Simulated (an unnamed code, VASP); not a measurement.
# Ga12N11 (V_N) in two plane-wave programs, part 2 of 3

Aim: how closely do two programs agree when they are given the same cell, functional and k mesh? The cell is taken from a series of runs on this material, whose earlier steps may have relaxed, scaled, displaced or heated it; both programs get it as it stands.

VASP 6.6.1 and the unnamed code.

So far: Set-up; the unnamed code: single point, r2SCAN, pair 1.

**3. VASP: single point, r2SCAN, pair 1**

Level of this step: r2SCAN, spin-polarised from a ferromagnetic start; plane waves and PAW (Ga_d, N) (VASP).

The same cell, functional and mesh now go to VASP, with its own data sets.

Lines of VASP's logs that name or quote its potential files are left out.

INCAR

```
SYSTEM = Ga12N11
PREC = Accurate
ENCUT = 580
EDIFF = 1E-06
NELM = 200
ISMEAR = 0
SIGMA = 0.01
LREAL = .FALSE.
ALGO = Normal
METAGGA = R2SCAN
LASPH = .TRUE.
NBANDS = 143
ISPIN = 2
MAGMOM = 0 0 0 0 0.05 0 0 0.04 0 0.01 0.01 0.03 0.01 0.01 0.01 0.02 0.05 0.02 0.02 0.05 0.02 0.01 0.03
LORBIT = 11
LWAVE = .FALSE.
LCHARG = .FALSE.
ISIF = 2
ISYM = 0
NUPDOWN = 1
GGA_COMPAT = .FALSE.
LMIXTAU = .TRUE.
KPAR = 4
```

POSCAR

```
Ga12N11
1.0
    0.0000000000      4.4981938865      4.4981938865
    4.4981938865      0.0000000000      4.4981938865
    6.7472908298      6.7472908298      0.0000000000
Ga N
12 11
Direct
    0.0034961830      0.9987241450      0.9989637388
    0.0041650203      0.9992649399      0.3313548942
    0.0024325794      0.9978898713      0.6655722106
    0.0036668562      0.4981602484      0.9992633407
    0.9957038808      0.5008893574      0.3333338766
    0.0004354143      0.4969866507      0.6658434155
    0.5032173729      0.9988474411      0.9993859845
    0.5055211628      0.9913129411      0.3336120032
    0.5016992598      0.9959605785      0.6661146647
    0.5025682522      0.4978152588      0.9996028809
    0.5015420460      0.4968618170      0.3384131112
    0.5020225503      0.4979656574      0.6569001068
    0.1287571277      0.1237902087      0.0818348444
    0.1287436964      0.1239342626      0.4152941491
    0.1270704124      0.1224285242      0.7491670077
    0.1283261331      0.6239297346      0.0820893261
    0.1264520704      0.6245684417      0.4158562860
    0.1239415541      0.6234218046      0.7489982138
    0.6286366477      0.1236471539      0.0823404938
    0.6295747043      0.1216592131      0.4161157164
    0.6279749155      0.1197750891      0.7491661825
    0.6273523017      0.6224358759      0.0863887128
    0.6252199794      0.6207755077      0.7462442987
```

KPOINTS

```
Points of the shifted mesh
8
Reciprocal
 0.2500000000  0.2500000000  0.2500000000 1
 0.2500000000  0.2500000000  0.7500000000 1
 0.2500000000  0.7500000000  0.2500000000 1
 0.2500000000  0.7500000000  0.7500000000 1
 0.7500000000  0.2500000000  0.2500000000 1
 0.7500000000  0.2500000000  0.7500000000 1
 0.7500000000  0.7500000000  0.2500000000 1
 0.7500000000  0.7500000000  0.7500000000 1
```

PAW data sets: Ga_d and N (PBE family, release 64).

Command:

```sh
mpirun -np 4 vasp_std
```

Numbers of over 12 decimals in the logs are rounded to 6 here.

Log:

```text
[banner, memory and clock lines left out]
running    4 mpi-ranks, on    1 nodes
 distrk:  each k-point on    1 cores,    4 groups
 distr:  one band on    1 cores,    1 groups

 POSCAR found type information on POSCAR GaN
 POSCAR found :  2 types and      23 ions
|                                                                             |
|               ----> ADVICE to this user running VASP <----                  |
|                                                                             |
|     You have a (more or less) 'large supercell' and for larger cells it     |
|     might be more efficient to use real-space projection operators.         |
|     Therefore, try LREAL= Auto in the INCAR file.                           |
|     Mind: For very accurate calculation, you might also keep the            |
|     reciprocal projection scheme (i.e. LREAL=.FALSE.).                      |
|                                                                             |

|                                                                             |
|               ----> ADVICE to this user running VASP <----                  |
|                                                                             |
|     You enforced a specific xc type in the INCAR file but a different       |
|     [... a line on the potential file left out ...]
|     I HOPE YOU KNOW WHAT YOU ARE DOING!                                     |
|                                                                             |

 LDA part: xc-table for (None), standard interpolation
 POSCAR, INCAR and KPOINTS ok, starting setup
 FFT: planning ... GRIDC
 FFT: planning ... GRID_SOFT
 FFT: planning ... GRID
 WAVECAR not read
 entering main loop
       N       E                     dE             d eps       ncg     rms          rms(c)
DAV:   1     0.316736022532E+04    0.31674E+04   -0.85218E+04  5161   0.301E+03
DAV:   2     0.573592663244E+03   -0.25938E+04   -0.23587E+04  4576   0.848E+02
DAV:   3    -0.199227624026E+03   -0.77282E+03   -0.71388E+03  5584   0.290E+02
DAV:   4    -0.297655110602E+03   -0.98427E+02   -0.95461E+02  5320   0.105E+02
DAV:   5    -0.305576728370E+03   -0.79216E+01   -0.78471E+01  6792   0.310E+01    0.242E+01
DAV:   6    -0.263777245249E+03    0.41799E+02   -0.48155E+01  7376   0.526E+01    0.739E+00
DAV:   7    -0.248424139511E+03    0.15353E+02   -0.14160E+01  5320   0.149E+01    0.562E+00
DAV:   8    -0.259931952076E+03   -0.11508E+02   -0.49167E+00  5376   0.280E+01    0.265E+00
DAV:   9    -0.247476190326E+03    0.12456E+02   -0.22394E+00  5024   0.944E+00    0.129E+00
DAV:  10    -0.249396581030E+03   -0.19204E+01   -0.73842E-01  4832   0.688E+00    0.445E-01
DAV:  11    -0.249576446983E+03   -0.17987E+00   -0.27076E-01  5792   0.238E+00    0.327E-01
DAV:  12    -0.249610780198E+03   -0.34333E-01   -0.36779E-02  5528   0.104E+00    0.233E-01
DAV:  13    -0.249606673825E+03    0.41064E-02   -0.90984E-03  5648   0.155E+00    0.106E-01
DAV:  14    -0.249611627758E+03   -0.49539E-02   -0.45484E-03  5696   0.619E-01    0.801E-02
DAV:  15    -0.249610356883E+03    0.12709E-02   -0.41128E-03  5200   0.587E-01    0.388E-02
DAV:  16    -0.249611241125E+03   -0.88424E-03   -0.10302E-03  5312   0.250E-01    0.243E-02
DAV:  17    -0.249611862752E+03   -0.62163E-03   -0.24279E-04  5832   0.276E-01    0.102E-02
DAV:  18    -0.249612021532E+03   -0.15878E-03   -0.25110E-04  5680   0.897E-02    0.827E-03
DAV:  19    -0.249612020459E+03    0.10735E-05   -0.67317E-05  5664   0.454E-02    0.814E-03
DAV:  20    -0.249612027854E+03   -0.73952E-05   -0.60883E-06  5400   0.457E-02    0.435E-03
DAV:  21    -0.249612039532E+03   -0.11678E-04   -0.85209E-06  4944   0.306E-02    0.138E-03
DAV:  22    -0.249612038123E+03    0.14089E-05   -0.45732E-06  4296   0.993E-03    0.209E-03
DAV:  23    -0.249612037797E+03    0.32632E-06   -0.44658E-07  2816   0.474E-03
   1 F= -.24961204E+03 E0= -.24961204E+03  d E =-.395906E-17  mag=     1.0000
```

Parts of OUTCAR (step 3):

```text
ion  position               nearest neighbor table
   1  0.003  0.999  0.999-  13 1.95  15 1.95  16 1.95  19 1.95
   2  0.004  0.999  0.331-  13 1.94  20 1.95  17 1.95  14 1.95
   3  0.002  0.998  0.666-  21 1.95  18 1.95  15 1.95  14 1.95
   4  0.004  0.498  0.999-  13 1.94  16 1.95  18 1.95  22 1.95
   5  0.996  0.501  0.333-  16 1.96  14 1.96  17 1.96
   6  0.000  0.497  0.666-  15 1.95  18 1.95  17 1.95  23 1.95
   7  0.503  0.999  0.999-  13 1.94  19 1.95  21 1.95  22 1.96
   8  0.506  0.991  0.334-  14 1.96  19 1.96  20 1.96
   9  0.502  0.996  0.666-  15 1.95  21 1.95  20 1.95  23 1.95
  10  0.503  0.498  1.000-  19 1.94  16 1.94  22 1.97  23 1.97
  11  0.502  0.497  0.338-  17 1.95  20 1.95  22 1.96
  12  0.502  0.498  0.657-  18 1.97  21 1.97  23 1.97
  13  0.129  0.124  0.082-   2 1.94   4 1.94   7 1.94   1 1.95
  14  0.129  0.124  0.415-   2 1.95   3 1.95   8 1.96   5 1.96
  15  0.127  0.122  0.749-   6 1.95   3 1.95   9 1.95   1 1.95
  16  0.128  0.624  0.082-  10 1.94   4 1.95   1 1.95   5 1.96
  17  0.126  0.625  0.416-   2 1.95   6 1.95  11 1.95   5 1.96
  18  0.124  0.623  0.749-   3 1.95   6 1.95   4 1.95  12 1.97
  19  0.629  0.124  0.082-  10 1.94   7 1.95   1 1.95   8 1.96
  20  0.630  0.122  0.416-   2 1.95   9 1.95  11 1.95   8 1.96
  21  0.628  0.120  0.749-   3 1.95   9 1.95   7 1.95  12 1.97
  22  0.627  0.622  0.086-   4 1.95   7 1.96  11 1.96  10 1.97
  23  0.625  0.621  0.746-   9 1.95   6 1.95  12 1.97  10 1.97

   k-points           NKPTS =      8   k-points in BZ     NKDIM =      8   number of bands    NBANDS=    143

   dimension x,y,z NGX =    50 NGY =   50 NGZ =   80
   dimension x,y,z NGXF=   100 NGYF=  100 NGZF=  160

   ENCUT  =  580.0 eV  42.63 Ry    6.53 a.u.  12.49 12.49 18.74*2*pi/ulx,y,z

   NELECT =     211.0000    total number of electrons

 k-points in reciprocal lattice and weights: Points of the shifted mesh
   0.25000000  0.25000000  0.25000000       0.125
   0.25000000  0.25000000  0.75000000       0.125
   0.25000000  0.75000000  0.25000000       0.125
   0.25000000  0.75000000  0.75000000       0.125
   0.75000000  0.25000000  0.25000000       0.125
   0.75000000  0.25000000  0.75000000       0.125
   0.75000000  0.75000000  0.25000000       0.125
   0.75000000  0.75000000  0.75000000       0.125

 average (electrostatic) potential at core
       1 -68.4491       2 -68.4617       3 -68.4189       4 -68.4733       5 -68.5595
       6 -68.4328       7 -68.4748       8 -68.5633       9 -68.4338      10 -68.5549
      11 -68.8140      12 -68.6252      13 -65.1364      14 -65.2801      15 -65.1117
      16 -65.2138      17 -65.2771      18 -65.1710      19 -65.2168      20 -65.2777
      21 -65.1726      22 -65.2901      23 -65.2040

 E-fermi :   4.8206

 spin component 1
 k-point     1 :       0.2500    0.2500    0.2500
  band No.  band energies     occupation
    ...
    102       3.9184      1.00000
    103       3.9571      1.00000
    104       4.3959      1.00000
    105       4.4397      1.00000
    106       7.4368      1.00000
    107       8.3121      0.00000
    108       8.5386      0.00000
    109       8.7810      0.00000
    110       9.2975      0.00000
    111      10.4399      0.00000
    ...

 k-point     2 :       0.2500    0.2500    0.7500
  band No.  band energies     occupation
    ...
    102       3.9155      1.00000
    103       3.9938      1.00000
    104       4.2485      1.00000
    105       4.4547      1.00000
    106       7.2888      1.00000
    107       7.9115      0.00000
    108       8.7261      0.00000
    109       9.3770      0.00000
    110       9.4306      0.00000
    111       9.8080      0.00000
    ...

 k-point     3 :       0.2500    0.7500    0.2500
  band No.  band energies     occupation
    ...
    102       3.6814      1.00000
    103       3.8828      1.00000
    104       4.1311      1.00000
    105       4.5867      1.00000
    106       6.9647      1.00000
    107       7.8164      0.00000
    108       8.0096      0.00000
    109       9.9146      0.00000
    110      10.2302      0.00000
    111      10.6960      0.00000
    ...

 k-point     4 :       0.2500    0.7500    0.7500
  band No.  band energies     occupation
    ...
    102       3.6810      1.00000
    103       3.8828      1.00000
    104       4.1314      1.00000
    105       4.5867      1.00000
    106       6.9628      1.00000
    107       7.8177      0.00000
    108       8.0100      0.00000
    109       9.9135      0.00000
    110      10.2310      0.00000
    111      10.6948      0.00000
    ...

 k-point     5 :       0.7500    0.2500    0.2500
  band No.  band energies     occupation
    ...
    102       3.6810      1.00000
    103       3.8828      1.00000
    104       4.1314      1.00000
    105       4.5867      1.00000
    106       6.9628      1.00000
    107       7.8177      0.00000
    108       8.0100      0.00000
    109       9.9135      0.00000
    110      10.2310      0.00000
    111      10.6948      0.00000
    ...

 k-point     6 :       0.7500    0.2500    0.7500
  band No.  band energies     occupation
    ...
    102       3.6814      1.00000
    103       3.8828      1.00000
    104       4.1311      1.00000
    105       4.5867      1.00000
    106       6.9647      1.00000
    107       7.8164      0.00000
    108       8.0096      0.00000
    109       9.9146      0.00000
    110      10.2302      0.00000
    111      10.6960      0.00000
    ...

  Total        0.7289864      0.6861211      0.7444107     -2.6288811     -0.5235053     -0.5642701
  in kB        4.2775416      4.0260167      4.3680483    -15.4257314     -3.0718212     -3.3110206
  external PRESSURE =       4.2238689 kB  Pullay stress =       0.0000000 kB

  energy-cutoff  :      580.00
  volume of cell :      273.05
      direct lattice vectors                 reciprocal lattice vectors
     0.000000000  4.498193887  4.498193887    -0.111155724  0.111155724  0.111155724
     4.498193887  0.000000000  4.498193887     0.111155724 -0.111155724  0.111155724
     6.747290830  6.747290830  0.000000000     0.074103816  0.074103816 -0.074103816

 POSITION                                       TOTAL-FORCE (eV/Angst)
 -----------------------------------------------------------------------------------
     11.23275      6.75603      4.50818         0.010656     -0.005718      0.004148
      6.73064      2.25448      4.51362         0.008750     -0.002537     -0.004671
      8.97951      4.50175      4.49964        -0.000097     -0.016475      0.002727
      8.98314      6.75881      2.25732         0.010459     -0.008511      0.015247
      4.50220      6.72797      6.73197         0.046721     -0.019398     -0.025977
      6.72818      4.49460      2.23750         0.009084      0.003869      0.005544
     11.23616      9.00672      6.75658         0.011648     -0.009540      0.003057
      6.71010      4.52491      6.73305        -0.032498      0.060082     -0.042697
      8.97449      6.75121      6.73676        -0.005275     -0.005122     -0.008257
      8.98388      9.00526      4.49992         0.009144     -0.011522      0.016419
      4.51835      4.53941      4.49101         0.014704      0.034250      0.025888
      6.67224      6.69049      4.49814        -0.033672     -0.021150      0.054531
      1.10900      1.13134      1.13601        -0.004249     -0.000042     -0.003512
      3.35959      3.38122      1.13659        -0.005296     -0.009385     -0.005946
      5.60555      5.62644      1.12229        -0.008999      0.000904     -0.008334
      3.36044      1.13112      3.38379        -0.001364      0.006915     -0.000969
      5.61533      3.37471      3.37824        -0.003726      0.000936      0.000995
      7.85798      5.61122      3.36179         0.001133      0.012290     -0.000158
      1.11176      3.38330      3.38392        -0.006121      0.007801     -0.006373
      3.35490      5.63960      3.37920        -0.003498     -0.015461     -0.006466
      5.59361      7.87960      3.36352        -0.006920     -0.001050     -0.004389
      3.38273      3.40484      5.62179        -0.001468     -0.008447     -0.004468
      7.82750      7.84749      5.60473        -0.009115      0.007310     -0.006340
 -----------------------------------------------------------------------------------
    total drift:                                0.139922     -0.064087      0.058704

  FREE ENERGIE OF THE ION-ELECTRON SYSTEM (eV)
  ---------------------------------------------------
  free  energy   TOTEN  =      -249.6120377971 eV

  energy  without entropy=     -249.6120377971  energy(sigma->0) =     -249.61203780

 total charge
# of ion       s       p       d       tot
------------------------------------------
    1        0.758   0.886  10.194  11.837
    2        0.757   0.885  10.194  11.836
    3        0.757   0.884  10.194  11.835
    4        0.759   0.880  10.191  11.830
    5        0.816   0.796  10.108  11.720
    6        0.758   0.885  10.194  11.837
    7        0.759   0.880  10.191  11.830
    8        0.816   0.796  10.108  11.720
    9        0.758   0.885  10.194  11.837
   10        0.764   0.857  10.182  11.803
   11        0.794   0.783  10.120  11.697
   12        0.797   0.781  10.110  11.689
   13        1.231   2.549   0.000   3.779
   14        1.248   2.509   0.000   3.757
   15        1.230   2.548   0.000   3.778
   16        1.237   2.533   0.000   3.771
   17        1.240   2.524   0.000   3.764
   18        1.238   2.530   0.000   3.768
   19        1.237   2.533   0.000   3.771
   20        1.240   2.524   0.000   3.764
   21        1.238   2.530   0.000   3.768
   22        1.237   2.519   0.000   3.756
   23        1.237   2.520   0.000   3.757
--------------------------------------------------
tot         22.907  38.018 121.978 182.903

 magnetization (x)
# of ion       s       p       d       tot
------------------------------------------
    1       -0.000   0.000   0.000   0.000
    2       -0.000   0.000   0.001   0.001
    3       -0.000   0.000   0.000   0.000
    4        0.002   0.002   0.001   0.005
    5        0.069   0.064   0.002   0.135
    6       -0.000  -0.001   0.001  -0.000
    7        0.002   0.002   0.001   0.005
    8        0.068   0.064   0.002   0.134
    9       -0.000  -0.001   0.001  -0.000
   10        0.010   0.001   0.002   0.014
   11        0.019   0.004   0.010   0.033
   12        0.042   0.039   0.008   0.089
   13        0.001   0.005   0.000   0.006
   14        0.015  -0.010   0.000   0.005
   15        0.001   0.005   0.000   0.006
   16        0.007   0.015   0.000   0.022
   17        0.010   0.034   0.000   0.044
   18        0.007   0.016   0.000   0.023
   19        0.007   0.015   0.000   0.021
   20        0.010   0.034   0.000   0.044
   21        0.007   0.015   0.000   0.023
   22        0.004   0.003   0.000   0.007
   23        0.005   0.019   0.000   0.024
--------------------------------------------------
tot          0.285   0.326   0.029   0.641

[... 6 further parts left out ...]
```

The run ends at a pressure of 0.42 GPa, with forces up to 0.081 eV/Å.

**4. Side by side**

Known differences besides the potentials themselves: VASP starts from the moments at which the unnamed code ended; VASP keeps PBE cores, the unnamed code makes them for the functional; fixed occupations in the unnamed code, narrow Gaussian smearing in VASP; the cutoff is 500 eV in the unnamed code and 580 eV in VASP; site moments are counted in spheres of each program's own size. Total energies have different zeros and are not compared.

The two programs side by side:

| quantity | unnamed code | VASP | difference |
| --- | --- | --- | --- |
| total moment, fixed by the input (μB) | 1.00 | 1.00 | 0.00 |
| moment on Ga5 (μB) | 0.04 | 0.14 | -0.09 |
| moment on Ga8 (μB) | 0.04 | 0.13 | -0.09 |
| moment on Ga12 (μB) | 0.03 | 0.09 | -0.06 |

The largest component of a force difference here is 46 meV/Å.

**5. The unnamed code: single point, r2SCAN, pair 2**

With cell and atoms fixed, the geometry can't cause a difference; cores, projectors, grids and the points listed under the comparison can.

The cell is taken from a series of runs on this material, whose earlier steps may have relaxed, scaled, displaced or heated it; both programs get it as it stands.

input.yaml

```yaml
crystal:
  checkpoint: "../qp1.relax.run"
  host: checkpoint
basis:
  ecutwfc: 500
  xc_grid: 2
hamiltonian:
  xc: r2scan
  pseudopotentials: { kind: paw, paw: { folder: soft_1 } }
kpoints:
  mp_grid: { grid: [2, 2, 2], shift: [0.5, 0.5, 0.5] }
scf:
  occupations: { method: fixed }
  max_iter: 100
output:
  forces: true
  eigenvalues: true
  charged_corrections: { defect_position: [0.625, 0.625, 0.416667] }
checkpoint:
  read: "../qp1.relax.run"
  write: "../qp1.point_neutral.run"
  compress: false
  write_wavefunctions: false
  write_every: 100000
magnetization:
  spin_polarized: true
  initial_magnetization: 1
  spin_locking: { lock_magnetization: hard }
```

Command:

```sh
dft run input.yaml --threads 4 --pin off --max-ram 7536MiB --backend cpu --events-out ev --progress --plain --runs-dir out
```

Log:

```text
[...]
checkpoint.read: the saved state was converged at a total charge of 1 e, and this run's is 0 e: a saved density that it takes is scaled to its electron count
[...]
Crystal: 23 atoms, lattice volume = 273.046 Å³
Basis set: ecut = 500 eV, 6939 PW (Γ), exchange–correlation on 96×96×144 points (8 copies of the dense FFT grid, shifted against one another)
[...]
k-point 0 ↑: bands = [... 102 lower, 8.4674, 8.6280, 8.7002, 12.1938, 12.7848, 13.0713, 13.1923, 13.6466, ... 19 higher]
  k-point 1 ↑: bands = [... 102 lower, 8.2091, 8.6578, 8.9186, 11.9676, 12.5564, 13.3546, 13.5308, 13.8583, ... 19 higher]
  k-point 2 ↑: bands = [... 102 lower, 8.1132, 8.3643, 9.3952, 11.6879, 12.5461, 12.7134, 14.0898, 14.5280, ... 19 higher]
  k-point 3 ↓: bands = [... 102 lower, 8.1619, 8.4046, 9.5988, 12.3361, 12.8415, 13.1130, 14.1954, 14.6106, ... 19 higher]
[key lines of the parts left out:]
SCF converged after 14 iterations
Magnetization: 1.0000 μB (106.0000 up, 105.0000 down)
Free energy (F): -49727.490435 eV
Fermi energy:    12.193804 (↑ 12.193804, ↓ 9.598843) eV
```

The job ended after 30 s (4 threads of Arm Neoverse V2, shared host; peak memory 1.3 GiB).

(Part 2 of 3 ends here.)

[Lines on the potential files, build, host, timing and source positions are cut from VASP's logs without a mark.]

[Logs are printed without paths, hosts, clocks, repeated set-up lines and the standing remarks that a program may print on its own settings, such as how far it seeks lower states.]

[Hosts, paths, dates, database ids (printed as entryN), source tags and the programs' standing remarks are cut or masked in the printed files.]

[VASP runs that did not converge can be left out without a line of their own.]
